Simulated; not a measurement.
input.yaml

```yaml
crystal:
  lattice:
    - [0.0, 1.7588202664, 1.7588202664]
    - [1.7588202664, 0.0, 1.7588202664]
    - [1.7588202664, 1.7588202664, 0.0]
  atoms:
    - { symbol: Cu, position: [0.0, 0.0, 0.0] }
hamiltonian:
  xc: lda
  pseudopotentials:
    kind: paw
    paw:
      Cu: "pseudopotentials/Cu.paw"
basis:
  ecutwfc: 420
  fft_grid_basis: typed
kpoints:
  mp_grid: { grid: [25, 25, 25], shift: [0, 0, 0] }
magnetization:
  spin_polarized: false
scf:
  occupations: { method: fermi_dirac, width: 0.1 }
```

and its output:

```
Warning: the record states the generating functional pbe (its physics header spells it `PBE`), which answers neither for hamiltonian.xc's functional nor for the lda family's — results may be inconsistent (PPs are generated against a specific XC)
Engine: dft, aarch64-unknown-linux-gnu
Pseudopotentials: kind: paw
Pseudopotential: Cu, paw, valence charge 19, recommended cutoff 420 eV (normal) 
Functional definition: SPW92
  exchange = slater_x
  correlation = pw_c
Crystal: 1 atoms, lattice volume = 10.882 Å³
Basis set: ecut = 420 eV, 181 PW (Γ)
Bands: 14, of which v1, the nominal top of the filled ones, is band 10 counted from 1 (9 counted from 0)
Symmetry: 48 space group operations
Space group: Fm-3m (ITA 225), of the structure as read, at distance tolerance 2.2e-5 Å
k-points: 455 of 15625
Non-local potential: Cu, projectors of the file, l = 0: 3, l = 1: 2, l = 2: 3, l = 3: 1
PAW form: soft (Blöchl's): semilocal exchange-correlation on the pseudo side does not see the compensation charge
PAW frozen core: Cu, regenerated for the run's functional, and the local potential with it (the file was generated under x = pbe(κ = 0.804, μ = 0.2195149727645171), c = pbe(β = 0.06672455060314922))
PAW one-centre angular grid: Cu, 590 points (default); XC on 64 Gauss nodes
Initial density: superposition of atomic densities (neutral atoms: chi_scale 0, normalization atom), corrected by the library's trained network
Initial wavefunctions: pseudopotential atomic-orbital guess
Functional: x = slater, c = lda
SCF iter   1: F=—  HF=-6555.732708 eV  |F-HF|=—  |Δ(HF+E_count)|=         —  Δρ=2.32e-2  dr2=2.57e-2  ethr=1.77e-3  ⟨swp⟩=5.2  Hψ=32206  notcnv=0
SCF iter   2: F=—  HF=-6555.725739 eV  |F-HF|=—  |Δ(HF+E_count)|=   6.97e-3  Δρ=2.03e-3  dr2=3.58e-4  ethr=1.35e-4  ⟨swp⟩=2.7  Hψ=13993  notcnv=0  defer=61
SCF iter   3: F=—  HF=-6555.725654 eV  |F-HF|=—  |Δ(HF+E_count)|=   8.45e-5  Δρ=1.45e-3  dr2=6.11e-5  ethr=1.88e-6  ⟨swp⟩=2.2  Hψ=9095  notcnv=0  defer=61
SCF iter   4: F=—  HF=-6555.725680 eV  |F-HF|=—  |Δ(HF+E_count)|=   2.59e-5  Δρ=2.07e-5  dr2=2.76e-8  ethr=3.22e-7  ⟨swp⟩=1.0  Hψ=6319  notcnv=0  defer=61
iter 5 did not close the SCF: its close was put off for the readings that it lacked (scf_convergence_deferred on its scf_iter line)
SCF iter   5: F=-6555.725680 eV  HF=-6555.725680 eV  |F-HF|=2.91e-11  |Δ(HF+E_count)|=   5.85e-8  Δρ=2.97e-6  dr2=1.75e-10  ethr=1.46e-10  ⟨swp⟩=2.0  Hψ=10660  notcnv=0  defer=61
SCF iter   6: F=-6555.725680 eV  HF=-6555.725680 eV  |F-HF|=2.73e-12  |Δ(HF+E_count)|=  6.55e-11  Δρ=3.81e-7  dr2=3.58e-12  ethr=1.00e-12  ⟨swp⟩=1.3  Hψ=17165  notcnv=0
SCF 1 converged in 6 iterations: F = -6555.725680 eV  dr2 = 3.58e-12
SCF converged after 6 iterations
Free energy (F): -6555.725680 eV
Harris-Foulkes:  -6555.725680 eV  (|F-HF|=2.73e-12)
Internal energy: -6555.715575 eV  (E = F + TS)
E sigma→0 (E₀):  -6555.720628 eV
Entropy (-TS):   -0.010105 eV (-10.105 meV/atom)
Fermi energy:    18.202153 eV
--- Per-component energies (eV) ---
  E_band       = -333.626048
  E_kinetic    = 301.590138
  E_local      = -3900.663227  (includes V_loc(G=0)·N_el)
  E_nonlocal   = 393.306665
  E_hartree    = 1719.477216
  E_xc         = -89.927870
  E_vxc        = -116.643679  (∫ρ·V_xc dr)
  E_paw        = -1592.257160  (= ΣΔE_a)
  E_vpaw       = -450.170580  (= ΣTr[D̂ρ^β])
  E_aug_tail   = 0.000269  (compensation charges beyond the density's cutoff)
  E_ewald      = -3387.691267
  E_core_change = 0.449660  (= ΣΔE_core)
  E_smearing   = -0.010105  (= −TS)
  E_closure    = -0.000000  (closes the sum)
  Σ components = -6555.725680   (vs F -6555.725680, Δ=0.00e0)
```

Run time: a run of the calculation behind this needed 0.95 s of wall time on 4 threads (processor not recorded). The program was a development build.
